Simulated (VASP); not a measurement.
# Pt (R-3m) in VASP: further runs, part 2 of 2

VASP 6.6.1. Earlier steps stand in the parts before.

## (3) Single point, PBEsol

This run uses another cell than the first one, of 20.55 Å³/atom, 1.221 times its volume.

Input file INCAR:

```
SYSTEM = Pt
PREC = Accurate ; ENCUT = 520
EDIFF = 1E-6 ; ISMEAR = 0
SIGMA = 0.1 ; LREAL = .False.
LASPH = .True. ; NELM = 100
ALGO = Fast ; ISIF = 2
LWAVE = .False. ; LCHARG = .False.
GGA = PS ; NBANDS = 72
```

Input file KPOINTS:

```
Automatic mesh
0
Gamma
  3 3 3
  0 0 0
```

Input file POSCAR:

```
Pt
1.0
    3.6565791051      2.1111269307      5.3245791027
   -3.6565791051      2.1111269307      5.3245791027
    0.0000000000     -4.2222538613      5.3245791027
Pt
12
Direct
    0.0219476479      0.6593278173      0.0219476479
    0.0219476479      0.0219476479      0.6593278173
    0.6593278173      0.0219476479      0.0219476479
    0.9780523521      0.3406721827      0.9780523521
    0.3406721827      0.9780523521      0.9780523521
    0.9780523521      0.9780523521      0.3406721827
    0.2585436395      0.5999245833      0.2585436395
    0.2585436395      0.2585436395      0.5999245833
    0.5999245833      0.2585436395      0.2585436395
    0.7414563605      0.4000754167      0.7414563605
    0.4000754167      0.7414563605      0.7414563605
    0.7414563605      0.7414563605      0.4000754167
```

Potentials or basis: VASP PAW PBE potentials, release 64 (Pt).

On the command line:

```sh
cat potpaw_PBE.64/Pt/POTCAR > POTCAR
mpirun -np 1 vasp_std > vasp.out
```

OUTCAR:

```text
SYSTEM = Pt
   PREC = Accurate
   ENCUT = 520
   EDIFF = 1E-6
   ISMEAR = 0
   LREAL = .False.
   LASPH = .True.
   NELM = 100
   ISIF = 2
   GGA = PS

 ion  position               nearest neighbor table
   1  0.022  0.659  0.022-   4 2.46   7 2.53  12 2.60  11 2.60   3 2.65   2 2.65
   2  0.022  0.022  0.659-   6 2.46   8 2.53  10 2.60  11 2.60   1 2.65   3 2.65
   3  0.659  0.022  0.022-   5 2.46   9 2.53  12 2.60  10 2.60   1 2.65   2 2.65
   4  0.978  0.341  0.978-   1 2.46  10 2.53   8 2.60   9 2.60   5 2.65   6 2.65
   5  0.341  0.978  0.978-   3 2.46  11 2.53   8 2.60   7 2.60   4 2.65   6 2.65
   6  0.978  0.978  0.341-   2 2.46  12 2.53   9 2.60   7 2.60   5 2.65   4 2.65
   7  0.259  0.600  0.259-   9 2.50   8 2.50   1 2.53   6 2.60   5 2.60  12 3.05  11 3.05
   8  0.259  0.259  0.600-   7 2.50   9 2.50   2 2.53   4 2.60   5 2.60  11 3.05  10 3.05
   9  0.600  0.259  0.259-   7 2.50   8 2.50   3 2.53   6 2.60   4 2.60  12 3.05  10 3.05
  10  0.741  0.400  0.741-  11 2.50  12 2.50   4 2.53   2 2.60   3 2.60   8 3.05   9 3.05
  11  0.400  0.741  0.741-  10 2.50  12 2.50   5 2.53   2 2.60   1 2.60   8 3.05   7 3.05
  12  0.741  0.741  0.400-  10 2.50  11 2.50   6 2.53   3 2.60   1 2.60   9 3.05   7 3.05

  LATTYP: Found a trigonal (rhomboedric) cell.
[... 645 lines left out ...]

  FORCE on cell =-STRESS in cart. coord.  units (eV):
  Direction    XX          YY          ZZ          XY          YZ          ZX
  --------------------------------------------------------------------------------------
  -------------------------------------------------------------------------------------
  Total       -0.1109127     -0.1109127     -0.5062472     -0.0000000     -0.0000000      0.0000000
  in kB       -0.7205531     -0.7205531     -3.2888751     -0.0000000     -0.0000000      0.0000000
  external PRESSURE =      -1.5766604 kB  Pullay stress =       0.0000000 kB

 VOLUME and BASIS-vectors are now :
 -----------------------------------------------------------------------------
  energy-cutoff  :      520.00
  volume of cell :      246.62
      direct lattice vectors                 reciprocal lattice vectors
     3.656579105  2.111126931  5.324579103     0.136739829  0.078946777  0.062602757
    -3.656579105  2.111126931  5.324579103    -0.136739829  0.078946777  0.062602757
     0.000000000 -4.222253861  5.324579103     0.000000000 -0.157893554  0.062602757

 POSITION                                       TOTAL-FORCE (eV/Angst)
 -----------------------------------------------------------------------------------
     -2.33063      1.34559      3.74437        -0.023919      0.013810      0.008181
      0.00000     -2.69118      3.74437         0.000000     -0.027620      0.008181
      2.33063      1.34559      3.74437         0.023919      0.013810      0.008181
      2.33063     -1.34559     12.22937         0.023919     -0.013810     -0.008181
     -2.33063     -1.34559     12.22937        -0.023919     -0.013810     -0.008181
      0.00000      2.69118     12.22937         0.000000      0.027620     -0.008181
     -1.24829      0.72070      5.94762        -0.018699      0.010796      0.013267
      0.00000     -1.44140      5.94762         0.000000     -0.021592      0.013267
      1.24829      0.72070      5.94762         0.018699      0.010796      0.013267
      1.24829     -0.72070     10.02612         0.018699     -0.010796     -0.013267
     -1.24829     -0.72070     10.02612        -0.018699     -0.010796     -0.013267
      0.00000      1.44140     10.02612         0.000000      0.021592     -0.013267
 -----------------------------------------------------------------------------------
    total drift:                               -0.000000     -0.000000      0.000000

  FREE ENERGIE OF THE ION-ELECTRON SYSTEM (eV)
  ---------------------------------------------------
  free  energy   TOTEN  =       -73.8833546886 eV

  energy  without entropy=      -73.8249151669  energy(sigma->0) =      -73.85413493
```

OSZICAR:

```text
N       E                     dE             d eps       ncg     rms          rms(c)
DAV:   1     0.751012009984E+03    0.75101E+03   -0.59520E+04   864   0.156E+03
DAV:   2    -0.394484595991E+02   -0.79046E+03   -0.74890E+03   968   0.327E+02
DAV:   3    -0.784248340364E+02   -0.38976E+02   -0.36358E+02  1120   0.616E+01
DAV:   4    -0.795431107714E+02   -0.11183E+01   -0.11121E+01   976   0.107E+01
DAV:   5    -0.795685360047E+02   -0.25425E-01   -0.25419E-01  1040   0.164E+00    0.375E+01
RMM:   6    -0.742868538705E+02    0.52817E+01   -0.13617E+01   864   0.140E+01    0.205E+01
RMM:   7    -0.746621567429E+02   -0.37530E+00   -0.60716E+00   871   0.753E+00    0.116E+01
RMM:   8    -0.739628072678E+02    0.69935E+00   -0.21231E+00   864   0.475E+00    0.576E+00
RMM:   9    -0.738817261152E+02    0.81081E-01   -0.43192E-01   883   0.231E+00    0.110E+00
RMM:  10    -0.738828587808E+02   -0.11327E-02   -0.91175E-02   997   0.745E-01    0.393E-01
RMM:  11    -0.738832688032E+02   -0.41002E-03   -0.11248E-02   971   0.262E-01    0.165E-01
RMM:  12    -0.738834408658E+02   -0.17206E-03   -0.20507E-03  1033   0.114E-01    0.203E-01
RMM:  13    -0.738833447947E+02    0.96071E-04   -0.82767E-04   886   0.103E-01    0.157E-02
RMM:  14    -0.738833518399E+02   -0.70452E-05   -0.11812E-04   952   0.349E-02    0.141E-02
RMM:  15    -0.738833552436E+02   -0.34037E-05   -0.34083E-05  1016   0.136E-02    0.906E-03
RMM:  16    -0.738833546886E+02    0.55503E-06   -0.41095E-06   631   0.596E-03
   1 F= -.73883355E+02 E0= -.73854135E+02  d E =-.584395E-01
```

Run time: 84 s. Hardware: 1 thread of Intel Xeon 6975P-C (Granite Rapids), shared host; peak memory 0.41 GiB.

Results:

| Item | Value |
| --- | --- |
| Free energy | -73.8834 eV |
| Pressure | -0.2 GPa |
| Largest force | 0.029 eV/Å |
| Band gap on the k mesh | none (metal or under the smearing width) |

Forces in eV/Å, atoms in the order of the input:
```
Pt  -0.024  0.014  0.008
Pt   0.000 -0.028  0.008
Pt   0.024  0.014  0.008
Pt   0.024 -0.014 -0.008
Pt  -0.024 -0.014 -0.008
Pt   0.000  0.028 -0.008
Pt  -0.019  0.011  0.013
Pt   0.000 -0.022  0.013
Pt   0.019  0.011  0.013
Pt   0.019 -0.011 -0.013
Pt  -0.019 -0.011 -0.013
Pt   0.000  0.022 -0.013
```

Levels at points of the mesh, in eV from the Fermi level:
```csv
k point,band 56,band 57,band 58,band 59,band 60,band 61,band 62,band 63,band 64,band 65
"(0.00, 0.00, 0.00)",-0.42,-0.08,-0.08,-0.08,0.02,0.02,0.14,0.14,0.39,0.47
```

Caveat: the PAW data sets were made with another functional, which shifts forces and pressure a little. The run has no spin-orbit coupling, so splittings on Pt are missing.

## (4) Relaxation of cell and atoms, PBEsol

Input file INCAR:

```
SYSTEM = Pt
  PREC = Accurate
  ENCUT = 600
  EDIFF = 1E-6
  ISMEAR = 0
  SIGMA = 0.1
  LREAL = .FALSE.
  LASPH = .TRUE.
  NELM = 100
  ALGO = Fast
  ISIF = 3
  LWAVE = .FALSE.
  LCHARG = .FALSE.
  GGA = PS
  IBRION = 2
  NSW = 90
  EDIFFG = -0.04
```

Input file KPOINTS:

```
regular mesh
0
G
  3 3 3
  0 0 0
```

Input file POSCAR:

```
Pt
1.0
    3.2456362395      1.8738689566      5.5351150598
   -3.2456362395      1.8738689566      5.5351150598
    0.0000000000     -3.7477379131      5.5351150598
Pt
12
Direct
    0.0101900000      0.6536100000      0.0101900000
    0.0101900000      0.0101900000      0.6536100000
    0.6536100000      0.0101900000      0.0101900000
    0.9898100000      0.3463900000      0.9898100000
    0.3463900000      0.9898100000      0.9898100000
    0.9898100000      0.9898100000      0.3463900000
    0.2211800000      0.6306000000      0.2211800000
    0.2211800000      0.2211800000      0.6306000000
    0.6306000000      0.2211800000      0.2211800000
    0.7788200000      0.3694000000      0.7788200000
    0.3694000000      0.7788200000      0.7788200000
    0.7788200000      0.7788200000      0.3694000000
```

On the command line:

```sh
cat potpaw_PBE.64/Pt/POTCAR > POTCAR
mpirun -np 1 vasp_std > vasp.out
```

It took 30 min on 1 thread of Intel Xeon 6975P-C (Granite Rapids), shared host; peak memory 0.46 GiB.

It converged, with:

- Free energy: -73.8586 eV
- Relaxed volume: 20.51 Å³/atom
- Relaxed cell: a = 6.788 Å, b = 6.788 Å, c = 6.788 Å, α = 65.19°, β = 65.19°, γ = 65.19°
- Space group after relaxing (to 0.05 Å): R-3m (No. 166)
- Energy gained by relaxing: 1317.2 meV/atom
- Ionic steps: 29
- Pressure after relaxing: 0.2 GPa
- Largest force after relaxing: 0.032 eV/Å
- Band gap on the k mesh: none (metal or under the smearing width)

Forces on the atoms (eV/Å):
```
Pt   0.003 -0.002  0.024
Pt   0.000  0.004  0.024
Pt  -0.003 -0.002  0.024
Pt  -0.003  0.002 -0.024
Pt   0.003  0.002 -0.024
Pt   0.000 -0.004 -0.024
Pt  -0.013  0.008  0.028
Pt   0.000 -0.015  0.028
Pt   0.013  0.008  0.028
Pt   0.013 -0.008 -0.028
Pt  -0.013 -0.008 -0.028
Pt   0.000  0.015 -0.028
```

Stress tensor (GPa, compression positive):
```
0.20 0.00 0.00
0.00 0.20 0.00
0.00 0.00 0.06
```

The path:
| step | energy change (eV) | largest force (eV/Å) | pressure (GPa) | volume (Å³) |
| --- | --- | --- | --- | --- |
| 1 | 0.0000 | 10.1682 | 85.49 | 201.98 |
| 2 | 19.1419 | 1.2541 | -9.44 | 594.42 |
| 3 | 12.7857 | 0.8475 | -13.21 | 497.61 |
| 4 | 4.7059 | 1.6999 | -17.00 | 414.18 |
| 5 | -10.4721 | 4.0810 | -14.99 | 295.52 |
| 6 | -13.9169 | 4.3518 | 5.28 | 245.80 |
| 7 | -13.9293 | 4.4095 | 1.67 | 250.85 |
| 8 | -13.9392 | 4.3932 | 2.81 | 249.17 |
| 9 | -14.2187 | 1.4932 | -5.98 | 270.36 |
| 10 | -15.0191 | 0.5061 | -3.74 | 258.89 |
| 11 | -15.0207 | 0.5699 | -3.63 | 258.58 |
| 12 | -15.0556 | 0.5368 | 4.92 | 246.26 |
| 13 | -15.1356 | 0.3194 | 0.79 | 251.71 |
| 14 | -15.2109 | 0.4210 | 0.64 | 251.42 |
| 15 | -15.2498 | 0.7158 | 0.67 | 250.91 |
| 16 | -15.2987 | 0.6115 | 0.25 | 251.42 |
| 17 | -15.4106 | 0.4922 | -0.96 | 252.90 |
| 18 | -15.4192 | 1.3579 | -2.85 | 255.64 |
| 19 | -15.4621 | 0.6154 | -1.89 | 254.10 |
| 20 | -15.5298 | 0.6768 | -1.22 | 252.80 |
| 21 | -15.6181 | 0.9180 | 0.65 | 249.39 |
| 22 | -15.7024 | 0.4772 | 0.13 | 249.19 |
| 23 | -15.7337 | 0.4769 | -0.32 | 248.88 |
| 24 | -15.7692 | 0.3019 | -0.33 | 248.19 |
| 25 | -15.7883 | 0.2099 | -0.27 | 247.11 |
| 26 | -15.7950 | 0.1718 | 0.21 | 246.34 |
| 27 | -15.7981 | 0.1266 | 0.83 | 245.39 |
| 28 | -15.8024 | 0.0846 | 0.58 | 245.68 |
| 29 | -15.8064 | 0.0318 | 0.15 | 246.17 |

Final structure:
```
CELL_PARAMETERS angstrom
3.65648 2.11107 5.31522
-3.65648 2.11107 5.31522
0.00000 -4.22214 5.31522
ATOMIC_POSITIONS crystal
Pt 0.02159 0.65974 0.02159
Pt 0.02159 0.02159 0.65974
Pt 0.65974 0.02159 0.02159
Pt 0.97841 0.34026 0.97841
Pt 0.34026 0.97841 0.97841
Pt 0.97841 0.97841 0.34026
Pt 0.25846 0.59982 0.25846
Pt 0.25846 0.25846 0.59982
Pt 0.59982 0.25846 0.25846
Pt 0.74154 0.40018 0.74154
Pt 0.40018 0.74154 0.74154
Pt 0.74154 0.74154 0.40018
```

Levels at points of the mesh, in eV from the Fermi level:
| k point | band 57 | band 58 | band 59 | band 60 | band 61 | band 62 | band 63 | band 64 |
| --- | --- | --- | --- | --- | --- | --- | --- | --- |
| (0.00, 0.00, 0.00) | -0.08 | -0.08 | -0.08 | 0.02 | 0.02 | 0.13 | 0.13 | 0.40 |

Caveat: the k mesh is coarse (spacing up to 0.39 Å⁻¹), so the values aren't converged; the volume moved by over 15 % at a fixed basis, so the end points are rough; the PAW data sets were made with another functional, which shifts forces and pressure a little. Spin-orbit coupling is left out, which matters for the levels of Pt.

## (5) Single point, PBEsol

This run uses another cell than the first one, of 20.52 Å³/atom, 1.219 times its volume.

Input file INCAR:

```
  ALGO = Fast
  EDIFF = 1E-6
  ENCUT = 520
  GGA = PS
  ISIF = 2
  ISMEAR = 0
  LASPH = True
  LCHARG = True
  LELF = True
  LREAL = False
  LVHAR = True
  LWAVE = False
  NBANDS = 72
  NELM = 100
  PREC = Accurate
  SIGMA = 0.1
```

Input file KPOINTS:

```
k-points
0
Gamma
  6 6 6
```

Input file POSCAR:

```
Pt
1.0
    3.6769865459      2.1229091721      5.2573542366
   -3.6769865459      2.1229091721      5.2573542366
    0.0000000000     -4.2458183442      5.2573542366
Pt
12
Direct
    0.0215644907      0.6616074641      0.0215644907
    0.0215644907      0.0215644907      0.6616074641
    0.6616074641      0.0215644907      0.0215644907
    0.9784355093      0.3383925359      0.9784355093
    0.3383925359      0.9784355093      0.9784355093
    0.9784355093      0.9784355093      0.3383925359
    0.2601841583      0.6005536231      0.2601841583
    0.2601841583      0.2601841583      0.6005536231
    0.6005536231      0.2601841583      0.2601841583
    0.7398158417      0.3994463769      0.7398158417
    0.3994463769      0.7398158417      0.7398158417
    0.7398158417      0.7398158417      0.3994463769
```

On the command line:

```sh
cat potpaw_PBE.64/Pt/POTCAR > POTCAR
mpirun -np 1 vasp_std > vasp.out
```

Run time: 5.7 min. Hardware: 1 thread of Intel Xeon 6975P-C (Granite Rapids), shared host; peak memory 0.58 GiB.

It converged, with:

* Free energy: -73.9454 eV
* Pressure: -0.4 GPa
* Largest force: 0.014 eV/Å
* Band gap on the k mesh: none (metal or under the smearing width)

Forces on the atoms (eV/Å):
```
Pt  -0.012  0.007 -0.001
Pt   0.000 -0.014 -0.001
Pt   0.012  0.007 -0.001
Pt   0.012 -0.007  0.001
Pt  -0.012 -0.007  0.001
Pt   0.000  0.014  0.001
Pt   0.004 -0.002 -0.001
Pt   0.000  0.005 -0.001
Pt  -0.004 -0.002 -0.001
Pt  -0.004  0.002  0.001
Pt   0.004  0.002  0.001
Pt   0.000 -0.005  0.001
```

Stress tensor (GPa, compression positive):
```
-0.39  0.00  0.00
 0.00 -0.39  0.00
 0.00  0.00 -0.28
```

Levels at points of the mesh, in eV from the Fermi level:
```
           k point  band 57  band 58  band 59  band 60  band 61  band 62  band 63  band 64
(0.00, 0.00, 0.00)    -0.10    -0.10    -0.07    -0.01    -0.01     0.09     0.09     0.42
(0.50, 0.00, 0.00)    -0.50    -0.38    -0.13    -0.08     0.01     0.27     0.57     0.76
(0.50, 0.50, 0.00)    -0.46    -0.34    -0.23     0.01     0.12     0.32     0.33     0.41
(0.50, 0.50, 0.50)    -0.61    -0.29    -0.29    -0.02    -0.01    -0.01     0.04     0.04
```

Caveat: the PAW data sets were made with another functional, which shifts forces and pressure a little.

## (6) The runs side by side

```csv
task,cell,k mesh,cutoff (eV),mesh quality,gap on the mesh (eV),pressure (GPa),largest force (eV/Å)
single point,"R-3m, 16.83 Å³/atom",3 × 3 × 3,520,coarse,none,85.4,10.17
single point,"R-3m, 20.55 Å³/atom",3 × 3 × 3,520,not flagged,none,-0.2,0.03
relaxation of cell and atoms,relaxed,3 × 3 × 3,600,coarse,none,0.2,0.03
single point,"R-3m, 20.52 Å³/atom",6 × 6 × 6,520,not flagged,none,-0.4,0.01
```

Alike in all rows: level PBEsol; potentials or basis VASP PAW PBE potentials, release 64 (Pt); no spin polarisation; smearing gaussian 0.1 eV.

Caveats: some runs use coarse meshes; the PAW data sets were made with another functional, which shifts forces and pressure a little; the pressure on the cell as given is tens of GPa (some runs); the volume moved by over 15 % at a fixed basis, so the end points are rough (some runs).

Total energies depend on the potentials used, so only differences within one code and one set of settings carry meaning.
